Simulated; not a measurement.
# Mg started in the widest void in zincblende BAs, 65 atoms, charge 0

All numbers come from an electronic-structure code (PAW, plane waves, no spin–orbit coupling) at the single k point (¼, ¼, ¼) without its symmetry partners. The atoms were relaxed with PBEsol in a fixed cell; other functionals are single points on those atoms unless said otherwise. The valence top and gap of the host come from its small cell on a dense mesh, with the band extrema sought between the mesh points, lined up by the mean potential, PBEsol gap 1.08 eV, r²SCAN gap 1.36 eV.

Relaxed structure:

```
B As Mg
1.0
     9.53576    0.00000    0.00000
     0.00000    9.53576    0.00000
     0.00000    0.00000    9.53576
B As Mg
32 32 1
Direct
  0.99880 0.99919 0.00018
  0.99938 0.99974 0.49883
  0.99913 0.49969 0.99988
  0.99882 0.49965 0.49983
  0.49940 0.99952 0.99992
  0.49924 0.99936 0.49980
  0.49819 0.49887 0.00448
  0.49953 0.49980 0.49571
  0.24946 0.24970 0.99944
  0.24115 0.24150 0.49125
  0.24074 0.75864 0.00851
  0.24948 0.74965 0.49944
  0.75831 0.24063 0.00878
  0.74936 0.24973 0.49946
  0.74923 0.74947 0.99923
  0.75842 0.75906 0.49022
  0.24878 0.99963 0.24941
  0.24988 0.99930 0.74940
  0.24985 0.49957 0.24913
  0.24570 0.49958 0.74935
  0.75008 0.99924 0.24898
  0.74977 0.99944 0.74944
  0.74978 0.49968 0.24921
  0.75433 0.49876 0.74842
  0.99934 0.24909 0.24948
  0.99883 0.25007 0.74945
  0.99882 0.75039 0.24896
  0.99912 0.75009 0.74948
  0.49923 0.25005 0.24914
  0.49945 0.24599 0.74954
  0.49940 0.75014 0.24929
  0.49822 0.75467 0.74866
  0.12479 0.12508 0.12469
  0.12284 0.12315 0.62578
  0.12287 0.62542 0.12724
  0.12422 0.62632 0.62428
  0.62515 0.12304 0.12732
  0.62608 0.12450 0.62431
  0.62567 0.62594 0.12541
  0.63964 0.63937 0.61164
  0.37379 0.37408 0.12539
  0.36248 0.36259 0.61239
  0.37549 0.87734 0.12714
  0.37382 0.87558 0.62386
  0.87704 0.37567 0.12713
  0.87525 0.37408 0.62387
  0.87435 0.87469 0.12449
  0.87706 0.87736 0.62540
  0.37558 0.12308 0.37284
  0.37438 0.12451 0.87612
  0.37437 0.62634 0.37425
  0.36146 0.63918 0.88895
  0.87461 0.12509 0.37483
  0.87695 0.12303 0.87528
  0.87700 0.62551 0.37273
  0.87533 0.62590 0.87568
  0.12280 0.37599 0.37290
  0.12423 0.37453 0.87609
  0.12480 0.87489 0.37483
  0.12287 0.87739 0.87523
  0.62609 0.37457 0.37422
  0.63938 0.36190 0.88907
  0.62516 0.87757 0.37273
  0.62567 0.87562 0.87570
  0.50165 0.50186 0.75140
```

Chemical potentials μ are those of reference phases of the elements at zero temperature by the same functional (the usual solids, diamond for C, grey Sn, and the molecules H2, N2, O2, F2, Cl2, Br2 and S8).

| functional | E(defect) − E(host) − Σ nμ + q·E_VBM (eV) | monopole (eV) | alignment (eV) | formation energy at E_F = VBM (eV) | moment (μB) | wall time, shared host |
| --- | --- | --- | --- | --- | --- | --- |
| PBEsol | 6.53 | 0.00 | 0.00 | 6.53 | 2.0 | 5.8 s on NVIDIA GB200 (relaxation) |

(1) Estimate the formation energy and moment that r²SCAN gives on these atoms.

r²SCAN one-electron levels near the gap (the ten most localised at most), from the host's valence top:

```
level (eV)  spin  filling  atoms sharing it  element of the atom with most weight
      1.55    up     1.00              46.0                                spread
      1.56    up     1.00              45.6                                spread
```

All elements are taken at their own reference at once; growth conditions shift these energies, within the limits that competing phases set.

One k point and a cell of this size can leave errors of several tenths of an eV in such numbers.

Answers

(1) 7.25 eV at E_F = VBM, moment 2.0 μB.
